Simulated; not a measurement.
## TiC/MoS2/TiC: conductance against the thickness of the layer

Aim: the conductance of TiC/MoS2/TiC junctions as the barrier thickens. Both electrodes are TiC rock salt(111); the barrier is MoS2 3R layers (two layers in the relaxed core). In the first transport cell, after relaxation, the nearest pair of electrode and barrier is Ti–S at 2.49 Å, along the normal, at the lower face and Ti–S at 2.49 Å, along the normal, at the upper one. All share a net of side 3.17 Å, which strains the lower electrode by +3.5 % and the barrier by +0.0 %, against typed lattice constants near PBE's. The first steps treat the bulk electrodes alone.

Program: an electronic-structure code. Level of theory: PBE+D3(BJ) DFT, plane waves, PAW files, in the first sound run; inputs show where later runs differ. Results are calculated unless marked as measured.

Report form: the programs' logs are mostly left out.

## 1. Set-up

Symmetry: R-3m, No. 166, trigonal system. Conventional cell: a = 3.170 Å, b = 3.170 Å, c = 7.314 Å, α = 90.00°, β = 90.00°, γ = 120.00°. Nearest to Ti lie 6 C at 2.20 Å. Nearest to C lie 6 Ti at 2.20 Å. Farther neighbours are not listed.

Coordinates:

```cif
data_structure
_symmetry_space_group_name_H-M 'R-3m:H'
_symmetry_Int_Tables_number 166
_cell_length_a 3.1700
_cell_length_b 3.1700
_cell_length_c 7.3142
_cell_angle_alpha 90.000
_cell_angle_beta 90.000
_cell_angle_gamma 120.000
_cell_volume 63.65
loop_
_atom_site_label
_atom_site_type_symbol
_atom_site_symmetry_multiplicity
_atom_site_Wyckoff_symbol
_atom_site_fract_x
_atom_site_fract_y
_atom_site_fract_z
_atom_site_occupancy
Ti1 Ti 3 a 0.00000 0.00000 0.00000 1
C1 C 3 b 0.33333 0.66667 0.16667 1
```

## 2. Layer spacing of the electrode

The electrode is held to the junction's net and relaxed along the normal; its spacing is used for the ideal lead layers.

Contents of input.yaml:

```yaml
crystal:
  lattice:
    - [3.17, 0.0, 0.0]
    - [-1.585, 2.74530053, 0.0]
    - [0.0, 0.0, 7.3142082553]
  atoms:
    - { symbol: Ti, position: [0.0, 0.0, 0.0] }
    - { symbol: C, position: [0.3333333333, 0.6666666667, 0.1666666667] }
    - { symbol: Ti, position: [0.6666666667, 0.3333333333, 0.3333333333] }
    - { symbol: C, position: [0.0, 0.0, 0.5] }
    - { symbol: Ti, position: [0.3333333333, 0.6666666667, 0.6666666667] }
    - { symbol: C, position: [0.6666666667, 0.3333333333, 0.8333333333] }
kpoints:
  mp_grid: { grid: [12, 12, 4] }
scf:
  occupations: { method: fermi_dirac, width: 0.1 }
  max_iter: 150
hamiltonian:
  xc: pbe
  dispersion: d3bj
relax:
  f_tol: 0.01
  max_steps: 40
  cell: { fix: [a, b, angles] }
```

Launch:

```console
> dft run input.yaml --threads 4 --pin off --max-ram 10240MiB --backend cpu --events-out ev --progress --plain --runs-dir out
```

It took 9 s on 4 threads of Arm Neoverse V1, shared host; peak memory 0.41 GiB; 34 s of CPU time.

The steps of the relaxation:

```csv
step,energy less that of the first step (eV),largest force component (eV/Å),pressure (GPa),volume (Å³)
1,0.0000,0.0000,-16.35,63.65
2,-0.0102,0.0000,-13.23,62.69
3,-0.0111,0.0000,-14.09,62.95
4*,-0.0100,0.0000,-14.10,62.95
5,-0.0100,0.0000,-14.07,62.94
6*,-0.0100,0.0000,-14.07,62.94
```

Relaxation steps marked * repeat the geometry before them on a plane-wave basis chosen anew for their cell, so energy and pressure can jump there.

The run keeps the 36 symmetry operations that it works with, so distortions that break them were not tested.

```
conventional cell, symmetrised  before  after  change
                         a (Å)   3.170  3.170  +0.0 %
                         b (Å)   3.170  3.170  +0.0 %
                         c (Å)   7.314  7.232  -1.1 %
              volume (Å³/atom)   10.61  10.49  -1.1 %
```

Final coordinates:

```cif
data_structure
_symmetry_space_group_name_H-M 'P 1'
_symmetry_Int_Tables_number 1
_cell_length_a 3.1700
_cell_length_b 3.1700
_cell_length_c 7.2322
_cell_angle_alpha 90.000
_cell_angle_beta 90.000
_cell_angle_gamma 120.000
_cell_volume 62.94
loop_
_atom_site_label
_atom_site_type_symbol
_atom_site_fract_x
_atom_site_fract_y
_atom_site_fract_z
_atom_site_occupancy
Ti1 Ti 0.00000 0.00000 0.00000 1
C2 C 0.33333 0.66667 0.16667 1
Ti3 Ti 0.66667 0.33333 0.33333 1
C4 C 0.00000 0.00000 0.50000 1
Ti5 Ti 0.33333 0.66667 0.66667 1
C6 C 0.66667 0.33333 0.83333 1
```

Numbers from this step:

| Item | Value |
| --- | --- |
| free energy | -8259.1691 eV |
| Fermi energy | 14.21 eV |
| pressure | -14.07 GPa |

The cell shrank by 1.1 % in volume.

## 3. Relaxation

System of this step: TiC/MoS2/TiC. The cell holds 14 atoms: 4 C, 4 Ti, 4 S and 2 Mo. Its edges and angles: a = 3.170 Å, b = 3.170 Å, c = 38.368 Å, α = 90.0°, β = 90.0°, γ = 120.0°. Vacuum lies along c.

The starting distances are typed guesses, too rough for a quantity that is exponential in distance. A short slab in vacuum serves: only the barrier and the layers next to it are taken over, and later cells can add or drop layers in the barrier's middle. The dipole correction removes the field that unlike faces would set up across the vacuum. Dispersion is added because the sheets are held by van der Waals forces.

Contents of input.yaml:

```yaml
crystal:
  lattice:
    - [3.17, 0.0, 0.0]
    - [-1.585, 2.74530053, 0.0]
    - [0.0, 0.0, 38.3675415886]
  atoms:
    - { symbol: C, position: [0.0, 0.0, 0.2085095805] }
    - { symbol: Ti, position: [0.33333333, 0.66666667, 0.2402821324] }
    - { symbol: C, position: [0.66666667, 0.33333333, 0.2720546844] }
    - { symbol: Ti, position: [0.0, 0.0, 0.3038272364] }
    - { symbol: S, position: [0.0, 0.0, 0.3794119593] }
    - { symbol: Mo, position: [0.66666667, 0.33333333, 0.4200713275] }
    - { symbol: S, position: [0.0, 0.0, 0.4607306957] }
    - { symbol: S, position: [0.66666667, 0.33333333, 0.5392693043] }
    - { symbol: Mo, position: [0.33333333, 0.66666667, 0.5799286725] }
    - { symbol: S, position: [0.66666667, 0.33333333, 0.6205880407] }
    - { symbol: Ti, position: [0.66666667, 0.33333333, 0.6961727636] }
    - { symbol: C, position: [0.0, 0.0, 0.7279453156] }
    - { symbol: Ti, position: [0.33333333, 0.66666667, 0.7597178676] }
    - { symbol: C, position: [0.66666667, 0.33333333, 0.7914904195] }
kpoints:
  mp_grid: { grid: [8, 8, 1] }
scf:
  occupations: { method: fermi_dirac, width: 0.1 }
  max_iter: 150
hamiltonian:
  xc: pbe
  dispersion: d3bj
efield:
  axis: 3
  dipole_correction: true
relax:
  f_tol: 0.04
  max_steps: 60
output:
  forces: true
```

The job ended after 54 s (4 threads; peak memory 0.89 GiB; 3.5 min of CPU time).

Step by step:

```
step  energy less that of the first step (eV)  largest force component (eV/Å)
   1                                   0.0000                          1.9150
   2                                  -1.0733                          1.7905
   3                                  -2.2999                          1.0383
   4                                  -2.5927                          0.3952
   5                                  -2.6677                          0.5322
   6                                  -2.7419                          0.3892
   7                                  -2.7902                          0.0635
   8                                  -2.8110                          0.0818
   9                                  -2.8110                          0.1544
  10                                  -2.8132                          0.0141
```

Relaxation step 9 was tried and not accepted.

Forces are held to the 6 operations that the run works with; a distortion that breaks them can't arise in this run.

The atoms that moved most (Å):

| atom | dx | dy | dz | length |
| --- | --- | --- | --- | --- |
| C1 | 0.000 | 0.000 | 1.119 | 1.119 |
| C14 | 0.000 | 0.000 | -1.111 | 1.111 |
| C12 | 0.000 | 0.000 | -0.921 | 0.921 |
| C3 | 0.000 | 0.000 | 0.920 | 0.920 |
| Ti2 | 0.000 | 0.000 | 0.560 | 0.560 |
| Ti13 | 0.000 | 0.000 | -0.556 | 0.556 |
| Ti11 | 0.000 | 0.000 | -0.483 | 0.483 |
| Ti4 | 0.000 | 0.000 | 0.482 | 0.482 |

Numbers from this step:

```
free energy               : -24531.6077 eV
Fermi energy              : 4.767 eV
work function, upper face : 6.029 eV
work function, lower face : 5.990 eV
dipole moment             : -0.001867 e·Å
dipole field              : -0.001012 V/Å
```

The largest force component on a free atom ends at 0.014 eV/Å. The work functions of the outer faces are 5.99 and 6.03 eV.

## 4. T(E) of the junction

This step: PBE DFT, plane waves, PAW files; ballistic transmission by layer matching between semi-infinite leads.

System of this step: TiC/MoS2/TiC. The cell holds 36 atoms: 16 Ti, 14 C, 4 S and 2 Mo. Its edges and angles: a = 3.170 Å, b = 3.170 Å, c = 60.990 Å, α = 90.0°, β = 90.0°, γ = 120.0°. Regions: left electrode, 15 atoms (8 Ti and 7 C); barrier, 6 atoms (4 S and 2 Mo); right electrode, 15 atoms (8 Ti and 7 C). Vacuum lies along c.

The relaxed core is set between ideal electrode layers (this cell holds 6 atomic planes between the electrodes; where that differs from the relaxed slab, whole periods were copied in or cut out without a new relaxation), which the solver continues as semi-infinite leads. A wide energy window on a coarse mesh (12×12) shows where the Fermi level lies against the barrier's bands; the projected density of states shows how far the metals' states reach in.

Contents of input.yaml:

```yaml
crystal:
  lattice:
    - [3.17, 0.0, 0.0]
    - [-1.585, 2.74530053, 0.0]
    - [0.0, 0.0, 60.9899880941]
  atoms:
    - { symbol: Ti, position: [0.33333333, 0.66666667, 0.114772936] }
    - { symbol: C, position: [0.66666667, 0.33333333, 0.1345362076] }
    - { symbol: Ti, position: [0.0, 0.0, 0.1542994793] }
    - { symbol: C, position: [0.33333333, 0.66666667, 0.1740627509] }
    - { symbol: Ti, position: [0.66666667, 0.33333333, 0.1938260226] }
    - { symbol: C, position: [0.0, 0.0, 0.2135892942] }
    - { symbol: Ti, position: [0.33333333, 0.66666667, 0.2333525659] }
    - { symbol: C, position: [0.66666667, 0.33333333, 0.2531158375] }
[... 24 atom lines left out ...]
    - { symbol: C, position: [0.33333333, 0.66666667, 0.8259372491] }
    - { symbol: Ti, position: [0.66666667, 0.33333333, 0.8457005207] }
    - { symbol: C, position: [0.0, 0.0, 0.8654637924] }
    - { symbol: Ti, position: [0.33333333, 0.66666667, 0.885227064] }
kpoints:
  mp_grid: { grid: [12, 12, 1] }
scf:
  occupations: { method: fermi_dirac, width: 0.1 }
  max_iter: 150
hamiltonian:
  xc: pbe
output:
  transmission:
    kmesh: [12, 12]
    e_range: [-2.5, 2.5]
    de: 0.1
    leads: [[6, 8], [28, 30]]
  dos: { projected: true, e_range: [-6, 5], de: 0.05 }
  write_potential: true
  write_density: true
  volumetric_format: npy
  elf: true
```

Wall time 3.7 min (4 threads); peak memory 3.4 GiB.

This step gave:

```
free energy                                         : -57052.8431 eV
Fermi energy                                        : 10.40 eV
level to which the leads are filled                 : 0 eV from the Fermi level
transmission at the Fermi level (a spin, zone mean) : 0.1827
channels of the lower lead                          : 0.4792
channels of the upper lead                          : 0.4792
potential step in the lower lead                    : 7 meV
potential step in the upper lead                    : 8.4 meV
```

One spin. Transmission, zone mean against energy, zero at the Fermi level:

energy (eV), transmission, zone mean and a bar:
```
    -2.50      0.011 ##
    -2.40      0.021 ###
    -2.20      0.055 #######
    -2.10      0.021 ###
    -2.00      0.010 #
    -1.80      0.001 
    -1.70      0.001 
    -1.60      0.000 
    -1.40      0.000 
    -1.30      0.000 
    -1.10      0.000 
    -1.00      0.000 
    -0.90      0.000 
    -0.70      0.000 
    -0.60      0.000 
    -0.50      0.000 
    -0.30      0.000 
    -0.20      0.000 
    -0.10      0.041 ######
     0.00      0.183 #########################
     0.10      0.025 ###
     0.20      0.022 ###
     0.30      0.016 ##
     0.50      0.024 ###
     0.60      0.129 #################
     0.70      0.154 #####################
     0.90      0.128 #################
     1.00      0.109 ###############
     1.10      0.071 ##########
     1.30      0.129 ##################
     1.40      0.169 #######################
     1.60      0.213 #############################
     1.70      0.161 ######################
     1.80      0.221 ##############################
     2.00      0.155 #####################
     2.10      0.182 #########################
     2.20      0.163 ######################
     2.40      0.117 ################
     2.50      0.139 ###################
```

One spin. Open channels, zone mean against energy, zero at the Fermi level:

```csv
energy (eV),lower lead,upper lead
-2.50,1.79,1.79
-2.30,2.02,2.02
-2.00,2.15,2.15
-1.80,1.77,1.77
-1.50,1.46,1.46
-1.30,1.38,1.38
-1.10,1.21,1.21
-0.80,0.875,0.875
-0.60,0.667,0.667
-0.40,0.479,0.479
-0.10,0.396,0.438
0.00,0.479,0.479
0.10,0.438,0.438
0.40,0.625,0.625
0.60,0.861,0.861
0.80,1.01,1.01
1.10,1.09,1.09
1.30,1.26,1.26
1.50,1.37,1.37
1.80,1.30,1.30
2.00,1.72,1.72
2.30,1.64,1.64
2.50,1.78,1.78
```

Transmission over k1 and k2. At 0.0000 eV from the Fermi level; zeros and values more than six decades under the largest are shown at that floor.

log10 of the mean of each cell; the least values stand at a floor. Values, 12 rows by 12 columns:
```
-3.1 -6.0  0.0 -6.0 -6.0  0.0 -6.0 -3.1 -6.0 -6.0 -6.0 -6.0
-6.0  0.0 -1.4  0.0 -6.0  0.0 -1.4  0.0 -6.0 -6.0 -6.0 -6.0
-6.0 -6.0  0.0 -0.2 -6.0 -6.0 -0.2  0.0 -6.0 -6.0 -6.0 -6.0
-6.0 -6.0 -6.0 -6.0 -1.7 -6.0 -1.7 -6.0 -6.0 -6.0 -6.0 -6.0
-3.1  0.0  0.0 -6.0 -6.0 -3.9 -3.9 -6.0 -6.0  0.0  0.0 -3.1
-6.0 -6.0 -1.4 -0.2 -1.7 -3.9 -6.0 -3.9 -1.7 -0.2 -1.4 -6.0
-3.1 -3.1  0.0  0.0 -6.0 -6.0 -3.9 -3.9 -6.0 -6.0  0.0  0.0
-6.0 -6.0 -6.0 -6.0 -6.0 -6.0 -1.7 -6.0 -1.7 -6.0 -6.0 -6.0
-6.0 -6.0 -6.0 -6.0 -6.0  0.0 -0.2 -6.0 -6.0 -0.2  0.0 -6.0
-6.0 -6.0 -6.0 -6.0 -6.0  0.0 -1.4  0.0 -6.0  0.0 -1.4  0.0
-3.1 -6.0 -6.0 -6.0 -6.0 -3.1 -6.0  0.0 -6.0 -6.0  0.0 -6.0
-6.0 -3.1 -6.0 -6.0 -6.0 -3.1 -6.0 -3.1 -6.0 -6.0 -6.0 -3.1
```
Columns: k1 (b1) from -0.5 to 0.417; rows upwards: k2 (b2) from -0.5 to 0.417.

Open channels of the lower lead over k1 and k2. At 0.0000 eV from the Fermi level.

Ten even steps from '0' (0.00) to '9' (3.00):
```
303003030000
033303330000
003300330000
000030300000
333006600333
003336963330
333300660033
000000303000
000003300330
000003330333
300003030030
030003030003
```
Columns: k1 (b1) from -0.5 to 0.417; rows upwards: k2 (b2) from -0.5 to 0.417.

Projected DOS an atom over height of the atomic layer and energy from the Fermi level. Layers: Ti C Ti C Ti C Ti C Ti C Ti C Ti C Ti S Mo S S Mo S Ti C Ti C Ti C Ti C Ti C Ti C Ti C Ti; projections on atoms miss part of the total, and the computed bands can run out at the top of the range; a column is the mean of 3 neighbouring layers, the last of those left over.

Ten even steps from '_' (0.00 states/eV) to '@' (1.37 states/eV), each cell a mean:
```
++::--..==%%##==..--::++
++..--..==%%%%--..--::++
..__....----==--....__..
@@......==::--++......@@
@@......**::::##......@@
::......--____........::
........________........
::::::::..____..::::::::
::====--..__....--====::
==**++++--==--::++++**==
++%%%%@@==****==@@%%%%++
%%####%%++::::==######%%
%%@@%%##====--==##%%@@%%
--====++@@##**@@++====--
====--==**##%%##==--====
==========##**==========
========================
::::::::--####--::::::::
......::::==++--::......
__..__....====....__..__
__________++==__________
__________##%%__________
```
Columns: height of the atomic layer (Å) from 8.21 to 52.8 (not evenly spaced); rows upwards: energy from the Fermi level (eV) from -6 to 1.35.

ELF in the ca plane at fractional y = 0.333, with atoms of C and Ti and Mo and S within 0.2 Å of it. It is the smooth field of the valence electrons, not physical close to the nuclei.

Values, 5 rows by 16 columns, each cell a mean:
```
0.20 0.27 0.44 0.28 0.22 0.56 0.66 0.27 0.17 0.38 0.44 0.47 0.39 0.15 0.68 0.75
0.27 0.21 0.36 0.27 0.20 0.60 0.49 0.52 0.06 0.16 0.58 0.59 0.18 0.08 0.85 0.29
0.21 0.28 0.44 0.28 0.21 0.56 0.66 0.28 0.16 0.36 0.45 0.47 0.37 0.14 0.69 0.73
0.22 0.61 0.22 0.58 0.27 0.22 0.23 0.12 0.44 0.72 0.35 0.34 0.72 0.44 0.19 0.43
0.23 0.63 0.22 0.60 0.27 0.20 0.23 0.12 0.44 0.72 0.35 0.34 0.72 0.45 0.18 0.41
```
Columns run along c (16.0 Å, from fractional 0.27 to 0.54 of the cell), rows up along a (3.2 Å). Atoms in or near the plane, at fractional coordinates: Ti at (0.31, 0.67), C at (0.37, 0.67), Mo at (0.45, 0.67), S at (0.52, 0.67).

Electrostatic potential energy in the ca plane at fractional y = 0.333, with atoms of C and Ti and Mo and S within 0.2 Å of it. With pseudopotentials it is smooth inside the atoms' cores, unlike the true potential.

Ten even steps from '0' (-28 eV) to '9' (15 eV), each cell a mean:
```
99999999999999999888887788889875346899888877
99999999999999999999840058999851002789998301
99999999999999999999820048999840001689997100
99999999999999999999851168999852003789998411
99999999999999999888887888889886447898888878
99999999999999999876788887678888888888767888
99999999999999998765688876578889999887656888
99999999999999999876788887678888888888777888
```
Columns run along c (16.0 Å, from fractional 0.00 to 0.26 of the cell; values clipped at the 3rd and 97th percentile), rows up along a (3.2 Å). Atoms in or near the plane, at fractional coordinates: C at (0.13, 0.67), Ti at (0.19, 0.67), C at (0.25, 0.67).

Valence density in the ca plane at fractional y = 0.333, with atoms of C and Ti and Mo and S within 0.2 Å of it. It is the smooth field of the valence electrons, not physical close to the nuclei.

Ten steps, logarithmic in the rise over the least value, from '0' (0.0 e/Å³) to '9' (9.7 e/Å³), each cell a mean:
```
56532222234443210012233566433210012444433234
89852111245654210001125788742100024545542234
99962111246664210000125899742100024533542235
89852111245654210001124788642100014555542234
45432222234443210012233465433210012344433333
22233333332333211123333222333321000122234432
22233333332233311123433222234332000012234432
22233333323333211123333333333321001223333433
```
Columns run along c (16.0 Å, from fractional 0.31 to 0.57 of the cell), rows up along a (3.2 Å). Atoms in or near the plane, at fractional coordinates: Ti at (0.31, 0.67), C at (0.37, 0.67), Mo at (0.45, 0.67), S at (0.52, 0.67).

At the Fermi level the transmission is 0.18, as a zone mean for one spin on this coarse mesh. At the Fermi level the layers of this cell's barrier hold from 0.18 to 0.99 states an eV and atom: none is empty there, through tails of the electrodes' states or through bands of its own. In the worse lead the potential repeats within 8.4 meV, which the program lets pass.

(Continued in part 2 of 3.)

[Logs are printed without paths, hosts, clocks, repeated set-up lines and the standing remarks that a program may print on its own settings, such as how far it seeks lower states.]

[Hosts, paths, dates, database ids (printed as entryN), source tags and the programs' standing remarks are cut or masked in the printed files.]
